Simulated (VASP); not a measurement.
# YbH3 (Fm-3m) in VASP: further runs, part 2 of 3

VASP 6.6.1. Earlier steps stand in the parts before.

**3. Single point, PBEsol**

This run uses another cell than the first one, of 11.76 Å³/atom, 1.503 times its volume.

INCAR reads:

```
SYSTEM = YbH3
  ALGO = Fast
  EDIFF = 1E-6
  ENCUT = 520
  GGA = PS
  ISIF = 2
  ISMEAR = 0
  LASPH = .True.
  LCHARG = .False.
  LREAL = .False.
  LWAVE = .False.
  NBANDS = 22
  NELM = 100
  PREC = Accurate
  SIGMA = 0.05
```

KPOINTS reads:

```
k-points
0
Gamma
  10 10 10
  0 0 0
```

POSCAR reads:

```
YbH3
1.0
    0.0000000000      2.8651395027      2.8651395027
    2.8651395027      0.0000000000      2.8651395027
    2.8651395027      2.8651395027      0.0000000000
Yb H
1 3
Direct
    0.0000000000      0.0000000000      0.0000000000
    0.5000000000      0.5000000000      0.5000000000
    0.2500000000      0.2500000000      0.2500000000
    0.7500000000      0.7500000000      0.7500000000
```

Potentials or basis: VASP PAW PBE potentials, release 64 (Yb, H).

Run with:

```console
> cat potpaw_PBE.64/Yb/POTCAR potpaw_PBE.64/H/POTCAR > POTCAR
> mpirun -np 1 vasp_std > vasp.out
```

OUTCAR:

```text
SYSTEM = YbH3
   EDIFF = 1E-6
   ENCUT = 520
   GGA = PS
   ISIF = 2
   ISMEAR = 0
   LASPH = .True.
   LREAL = .False.
   NELM = 100
   PREC = Accurate

 ion  position               nearest neighbor table
   1  0.000  0.000  0.000-
   2  0.500  0.500  0.500-
   3  0.250  0.250  0.250-
   4  0.750  0.750  0.750-

  LATTYP: Found a face centered cubic cell.
 ALAT       =     5.7302790054

  Lattice vectors:

 A1 = (   0.0000000000,   2.8651395027,   2.8651395027)
 A2 = (   2.8651395027,   0.0000000000,   2.8651395027)
 A3 = (   2.8651395027,   2.8651395027,   0.0000000000)

Analysis of symmetry for initial positions (statically):
=====================================================================
 Subroutine PRICEL returns:
 Original cell was already a primitive cell.

 Routine SETGRP: Setting up the symmetry group for a
 face centered cubic supercell.

 Subroutine GETGRP returns: Found 48 space group operations
 (whereof 48 operations were pure point group operations)
 out of a pool of 48 trial point group operations.

The static configuration has the point symmetry O_h .

Analysis of symmetry for dynamics (positions and initial velocities):
=====================================================================
 Subroutine PRICEL returns:
 Original cell was already a primitive cell.

 Routine SETGRP: Setting up the symmetry group for a
 face centered cubic supercell.

 Subroutine GETGRP returns: Found 48 space group operations
 (whereof 48 operations were pure point group operations)
 out of a pool of 48 trial point group operations.

The dynamic configuration has the point symmetry O_h .

 Subroutine INISYM returns: Found 48 space group operations
 (whereof 48 operations are pure point group operations),
 and found     1 'primitive' translations

----------------------------------------------------------------------------------------

                                     Primitive cell

  volume of cell :      47.0400

  direct lattice vectors                    reciprocal lattice vectors
     0.000000000  2.865139503  2.865139503    -0.174511572  0.174511572  0.174511572
     2.865139503  0.000000000  2.865139503     0.174511572 -0.174511572  0.174511572
     2.865139503  2.865139503  0.000000000     0.174511572  0.174511572 -0.174511572

  length of vectors
     4.051919143  4.051919143  4.051919143     0.302262910  0.302262910  0.302262910

  position of ions in fractional coordinates (direct lattice)
     0.000000000  0.000000000  0.000000000
     0.500000000  0.500000000  0.500000000
     0.250000000  0.250000000  0.250000000
     0.750000000  0.750000000  0.750000000

  ion indices of the primitive-cell ions
   primitive index   ion index
                 1           1
                 2           2
                 3           3
                 4           4

----------------------------------------------------------------------------------------

 KPOINTS: k-points

Automatic generation of k-mesh.
 Grid dimensions read from file:
 generate k-points for:   10   10   10

 Generating k-lattice:

  Cartesian coordinates                     Fractional coordinates (reciprocal lattice)
    -0.017451157  0.017451157  0.017451157     0.100000000  0.000000000  0.000000000
     0.017451157 -0.017451157  0.017451157     0.000000000  0.100000000  0.000000000
     0.017451157  0.017451157 -0.017451157     0.000000000  0.000000000  0.100000000

  Length of vectors
     0.030226291  0.030226291  0.030226291

  Shift w.r.t. Gamma in fractional coordinates (k-lattice)
     0.000000000  0.000000000  0.000000000

 Subroutine IBZKPT returns following result:
 ===========================================

 Found     47 irreducible k-points:

 Following reciprocal coordinates:
            Coordinates               Weight
  0.000000  0.000000  0.000000      1.000000
  0.100000  0.000000  0.000000      8.000000
  0.200000  0.000000  0.000000      8.000000
  0.300000  0.000000  0.000000      8.000000
  0.400000  0.000000  0.000000      8.000000
  0.500000  0.000000  0.000000      4.000000
[... 16 lines left out ...]
  0.300000  0.300000  0.000000      6.000000
  0.400000  0.300000  0.000000     24.000000
 [... further k-points ...]
   k-points           NKPTS =     47   k-points in BZ     NKDIM =     47   number of bands    NBANDS=     22
   number of dos      NEDOS =    301   number of ions     NIONS =      4
   total plane-waves  NPLWV =  27000
   dimension x,y,z NGX =    30 NGY =   30 NGZ =   30
   dimension x,y,z NGXF=    60 NGYF=   60 NGZF=   60
   ions per type =               1   3
   NGX,Y,Z   is equivalent  to a cutoff of  12.31, 12.31, 12.31 a.u.
   NGXF,Y,Z  is equivalent  to a cutoff of  24.62, 24.62, 24.62 a.u.
 SYSTEM =  YbH3
   PREC   = accura    normal or accurate (medium, high low for compatibility)
   ISTART =      0    job   : 0-new  1-cont  2-samecut
   ICHARG =      2    charge: 1-file 2-atom 10-const
   ISPIN  =      1    spin polarized calculation?
   LNONCOLLINEAR =      F non collinear calculations
   LSORBIT =      F    spin-orbit coupling
   LASPH  =      T    aspherical Exc in radial PAW
   ENCUT  =  520.0 eV  38.22 Ry    6.18 a.u.   7.53  7.53  7.53*2*pi/ulx,y,z
   NELM   =    100;   NELMIN=  2; NELMDL= -5     # of ELM steps
   EDIFF  = 0.1E-05   stopping-criterion for ELM
   LREAL  =      F    real-space projection
   EDIFFG = 0.1E-04   stopping-criterion for IOM
   NSW    =      0    number of steps for IOM
   IBRION =     -1    ionic relax: 0-MD 1-quasi-New 2-CG
   NFREE  =      0    steps in history (QN), initial steepest desc. (CG)
   ISIF   =      2    stress and relaxation
   ISYM   =      2    0-nonsym 1-usesym 2-fastsym
   POTIM  = 0.5000    time-step for ionic-motion
   TEBEG  =    0.0;   TEEND  =   0.0 temperature during run
   PSTRESS=    0.0 pullay stress
   NELECT =      27.0000    total number of electrons
   NUPDOWN=      -1.0000    fix difference up-down
   EMIN   =  10.00;   EMAX   =-10.00  energy-range for DOS
   EFERMI =   0.00;   METHOD = LEGACY
   ISMEAR =     0;   SIGMA  =   0.05  broadening in eV -4-tet -1-fermi 0-gaus
   EFERMI_NEDOS =   21; number of points for ismear=-14 and -15
   IALGO  =     68    algorithm
   IMIX   =      4    mixing-type and parameters
     AMIX     =   0.40;   BMIX     =  1.00
     AMIX_MAG =   1.60;   BMIX_MAG =  1.00
  volume/ion in A,a.u.               =      11.76        79.36
  Fermi-wavevector in a.u.,A,eV,Ry     =   1.360526  2.571022 25.184821  1.851032
  Thomas-Fermi vector in A             =   2.487181
   LORBIT       =      0    0 simple, 1 ext, 2 COOP (PROOUT), +10 PAW based schemes
   GGA     = PS    functional components
   LHFCALC =     F    Hartree Fock is set to
   AEXX    =    0.0000 exact exchange contribution
   IVDW    =     0    specifies the selected vdW correction
   LEPSILON=     F    determine dielectric tensor
   LRPA    =     F    only Hartree local field effects (RPA)
 non-spin polarized calculation
 RMM-DIIS sequential band-by-band and
 Gauss-broadening in eV      SIGMA  =   0.05
  energy-cutoff  :      520.00
  volume of cell :       47.04
 maximum number of plane-waves:      1295
   NGX = 15   NGY = 15   NGZ = 15

 number of electron      26.9999984 magnetization

 Free energy of the ion-electron system (eV)
  ---------------------------------------------------
  ext. energy  EPLUGINS =         0.00000000
  ---------------------------------------------------
  free energy    TOTEN  =       -14.60957941 eV

  energy without entropy =      -14.60667175  energy(sigma->0) =      -14.60812558

 E-fermi :   0.0302     XC(G=0):  -9.7573

 val. band max:        0.0071955964   @ k =   0.2000   0.2000   0.0000
 cond. band min:       0.0393385014   @ k =   0.3000   0.3000   0.0000
 fundamental gap:      0.0321429049
 Fermi energy:         0.0302154890

 k-point     1 :       0.0000    0.0000    0.0000
  band No.  band energies     occupation
      1     -51.2830      2.00000
      2     -23.4089      2.00000
      3     -23.4089      2.00000
      4     -23.4089      2.00000
      5      -6.8940      2.00000
      6      -0.9057      2.00000
[... 14 lines left out ...]
     21      10.1760      0.00000
     22      10.1800      0.00000
[... 552 lines left out ...]
  band No.  band energies     occupation
      1     -51.2784      2.00000
      2     -23.5212      2.00000
      3     -23.4518      2.00000
      4     -23.4471      2.00000
      5      -4.5275      2.00000
      6      -2.2887      2.00000
[... 14 lines left out ...]
     21       8.4133      0.00000
     22       8.8941      0.00000

 [... further k-points ...]
[... 5 lines left out ...]
  --------------------------------------------------------------------------------------
  -------------------------------------------------------------------------------------
  Total       -5.0059801     -5.0059801     -5.0059801     -0.0000000      0.0000000     -0.0000000
  in kB     -170.5031414   -170.5031414   -170.5031414     -0.0000000      0.0000000     -0.0000000
  external PRESSURE =    -170.5031414 kB  Pullay stress =       0.0000000 kB

 VOLUME and BASIS-vectors are now :
 -----------------------------------------------------------------------------
  energy-cutoff  :      520.00
  volume of cell :       47.04
      direct lattice vectors                 reciprocal lattice vectors
     0.000000000  2.865139503  2.865139503    -0.174511572  0.174511572  0.174511572
     2.865139503  0.000000000  2.865139503     0.174511572 -0.174511572  0.174511572
     2.865139503  2.865139503  0.000000000     0.174511572  0.174511572 -0.174511572

 POSITION                                       TOTAL-FORCE (eV/Angst)
 -----------------------------------------------------------------------------------
      0.00000      0.00000      0.00000        -0.000000     -0.000000     -0.000000
      2.86514      2.86514      2.86514        -0.000000     -0.000000     -0.000000
      1.43257      1.43257      1.43257        -0.000000     -0.000000     -0.000000
      4.29771      4.29771      4.29771         0.000000      0.000000      0.000000
 -----------------------------------------------------------------------------------
    total drift:                                0.000000     -0.000000      0.000000

  FREE ENERGIE OF THE ION-ELECTRON SYSTEM (eV)
  ---------------------------------------------------
  free  energy   TOTEN  =       -14.6095794145 eV

  energy  without entropy=      -14.6066717483  energy(sigma->0) =      -14.60812558
```

stdout:

```text
POSCAR found type information on POSCAR YbH
 POSCAR found :  2 types and       4 ions
 scaLAPACK will be used
 -----------------------------------------------------------------------------
|                                                                             |
|                                                                             |
|     You enforced a specific xc type in the INCAR file but a different       |
|     I HOPE YOU KNOW WHAT YOU ARE DOING!                                     |
|                                                                             |
 -----------------------------------------------------------------------------

 LDA part: xc-table for (Slater+PW92), standard interpolation
 POSCAR, INCAR and KPOINTS ok, starting setup
 FFT: planning ... GRIDC
 FFT: planning ... GRID_SOFT
 FFT: planning ... GRID
 WAVECAR not read
 entering main loop
WARNING in EDDRMM: call to ZHEGV failed, returncode =   8  4      4
WARNING in EDDRMM: call to ZHEGV failed, returncode =   8  4      4
```

It took 81 s on 1 thread of Intel Xeon 6975P-C (Granite Rapids), shared host; peak memory 0.21 GiB.

Results:

- Free energy: -14.6096 eV
- Pressure: -17.1 GPa
- Band gap on the k mesh: none (metal or under the smearing width)

Levels at points of the mesh, in eV from the Fermi level:
| k point | band 10 | band 11 | band 12 | band 13 | band 14 | band 15 | band 16 | band 17 |
| --- | --- | --- | --- | --- | --- | --- | --- | --- |
| (0.00, 0.00, 0.00) | -0.26 | -0.26 | -0.26 | 1.51 | 2.47 | 3.21 | 3.21 | 3.21 |
| (0.50, 0.00, 0.00) | -0.28 | -0.28 | -0.28 | -0.26 | 1.16 | 3.05 | 3.05 | 5.64 |
| (0.50, 0.50, 0.00) | -0.31 | -0.29 | -0.29 | -0.29 | -0.24 | 5.13 | 5.73 | 5.73 |

Caveat: so large a pressure means that the cell lies far from this level's equilibrium, or that cutoff or potentials fall short; the potentials were made for another functional, which shifts forces and pressure; without U or exact exchange the f levels are misplaced, which can close gaps and shift moments and volumes. The run has no spin-orbit coupling, so splittings on Yb are missing.

**4. Single point, PBEsol**

This run uses another cell than the first one, of 10.58 Å³/atom, 1.353 times its volume.

INCAR reads:

```
SYSTEM = YbH3
PREC = Accurate
ENCUT = 520
EDIFF = 1E-7
ISMEAR = 0
SIGMA = 0.05
LREAL = .False.
LASPH = .True.
NELM = 80
ALGO = Normal
ISIF = 2
LWAVE = .False.
LCHARG = .True.
GGA = PS
LELF = .True.
LVHAR = .True.
NBANDS = 22
```

KPOINTS reads:

```
Automatic mesh
0
Gamma
  10 10 10
  0 0 0
```

POSCAR reads:

```
YbH3
1.0
    0.0000000000      2.7662617753      2.7662617753
    2.7662617753      0.0000000000      2.7662617753
    2.7662617753      2.7662617753      0.0000000000
Yb H
1 3
Direct
    0.0000000000      0.0000000000      0.0000000000
    0.5000000000      0.5000000000      0.5000000000
    0.2500000000      0.2500000000      0.2500000000
    0.7500000000      0.7500000000      0.7500000000
```

Run with:

```console
> cat potpaw_PBE.64/Yb/POTCAR potpaw_PBE.64/H/POTCAR > POTCAR
> mpirun -np 1 vasp_std > vasp.out
```

It took 45 s on 1 thread of Intel Xeon 6975P-C (Granite Rapids), shared host; peak memory 0.21 GiB.

The run converged. Its results:

```yaml
Free_energy: -15.0882 eV
Pressure: -15.6 GPa
Band_gap_on_the_k_mesh: none (metal or under the smearing width)
```

Levels at points of the mesh, in eV from the Fermi level:
| k point | band 9 | band 10 | band 11 | band 12 | band 13 | band 14 | band 15 | band 16 | band 17 | band 18 |
| --- | --- | --- | --- | --- | --- | --- | --- | --- | --- | --- |
| (0.00, 0.00, 0.00) | -0.36 | -0.27 | -0.27 | -0.27 | 1.07 | 2.27 | 3.16 | 3.16 | 3.16 | 5.41 |
| (0.50, 0.00, 0.00) | -0.35 | -0.30 | -0.30 | -0.29 | -0.27 | 1.07 | 2.97 | 2.97 | 6.19 | 6.62 |
| (0.50, 0.50, 0.00) | -0.34 | -0.33 | -0.32 | -0.32 | -0.31 | -0.24 | 5.76 | 6.08 | 6.08 | 6.79 |

Caveat: so large a pressure means that the cell lies far from this level's equilibrium, or that cutoff or potentials fall short; the potentials were made for another functional, which shifts forces and pressure; without U or exact exchange the f levels are misplaced, which can close gaps and shift moments and volumes.

(Continued in part 3 of 3.)
